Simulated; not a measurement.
Input deck for the program, then the block of the output on the nuclei.

The cell is an entry of the Crystallography Open Database (COD), relaxed with PBE at fixed cell and then changed (z stretched by 1 %, ions relaxed).

```yaml
crystal:
  lattice:
    - [9.39, 0.0, 0.0]
    - [0.0, 2.93, 0.0]
    - [0.0, 0.0, 4.9389]
  atoms:
    - { symbol: V, position: [0.1390973075, 0.25, 0.0767755623], spin: 1.0 }
    - { symbol: V, position: [0.8609026925, 0.75, 0.9232244377], spin: 1.0 }
    - { symbol: V, position: [0.3609026925, 0.75, 0.5767755623], spin: 1.0 }
    - { symbol: V, position: [0.6390973075, 0.25, 0.4232244377], spin: 1.0 }
    - { symbol: O, position: [0.7702608768, 0.25, 0.1440125956] }
    - { symbol: O, position: [0.2297391232, 0.75, 0.8559874044] }
    - { symbol: O, position: [0.7297391232, 0.75, 0.6440125956] }
    - { symbol: O, position: [0.2702608768, 0.25, 0.3559874044] }
    - { symbol: O, position: [0.9690037513, 0.25, 0.7987313273] }
    - { symbol: O, position: [0.0309962487, 0.75, 0.2012686727] }
    - { symbol: O, position: [0.5309962487, 0.75, 0.2987313273] }
    - { symbol: O, position: [0.4690037513, 0.25, 0.7012686727] }
magnetization:
  spin_polarized: true
kpoints:
  mp_grid: { grid: [4, 12, 8] }
scf:
  occupations: { method: fermi_dirac, width: 0.05 }
hamiltonian:
  xc: pbe
  pseudopotentials: { kind: paw }
output:
  forces: true
  stress: true
  populations: true
  efg:
    quadrupole_moments_barn: { V: -0.052, O: -0.02558 }
    contact_densities: true
relax:
  f_tol: 0.02
  max_steps: 60
```

```sh
dft run input.yaml --threads 4 --pin off --max-ram 8192MiB --backend cpu --events-out ev --progress --plain --runs-dir out
```

The run relaxes the ions first, and the block belongs to the relaxed positions.

Of the output, the block on the nuclei alone is shown; the set-up, the SCF iterations, energies, forces and stress are cut. One atom of each set with nearly equal values is shown.

```
--- PAW observables at the nuclei: V_zz in 10²¹ V/m², potentials from the cell's mean, atoms counted from 1 ---
  atom   1  V  V_zz =    +2.685418   η = 0.1903   by run symmetry: allowed   C_q = -3.3765 MHz
            electrostatic potential = -2688.193100 V   contact ρ = 66008.297574 e/Å³   contact ρ_s (e/Å³): all electrons -0.639890, valence +1.208532
  atom   5  O  V_zz =    -2.275024   η = 0.1782   by run symmetry: allowed   C_q = +1.4072 MHz
            electrostatic potential = -622.485847 V   contact ρ = 2157.846175 e/Å³   contact ρ_s (e/Å³): all electrons -0.104203, valence -0.222903
  atom   9  O  V_zz =    -1.328479   η = 0.7116   by run symmetry: allowed   C_q = +0.8217 MHz
            electrostatic potential = -622.744342 V   contact ρ = 2158.748270 e/Å³   contact ρ_s (e/Å³): all electrons -0.030103, valence -0.091303
```

The relaxation (3 steps) took 1.7 min of wall time (6.7 min of CPU time) and 1.7 GiB at its peak, on 4 threads of Arm Neoverse V1 (aarch64; 8 cores open to the job, memory cap 8.0 GiB, no GPU), a shared host with a load of 0.3 a core.

With no gap above 0.1 eV, as in a metal, the gradients can converge slowly in k. Semilocal functionals can leave a metal where correlation in the d or f shell opens a gap in the real compound, and that would change the values at and beside V. All moments are parallel here, as the start or the cell imposes; many such compounds order antiparallel, where fields and spin densities carried over to other atoms largely cancel. The magnetic order is the one that the run reached from its start moments, not necessarily the measured one.
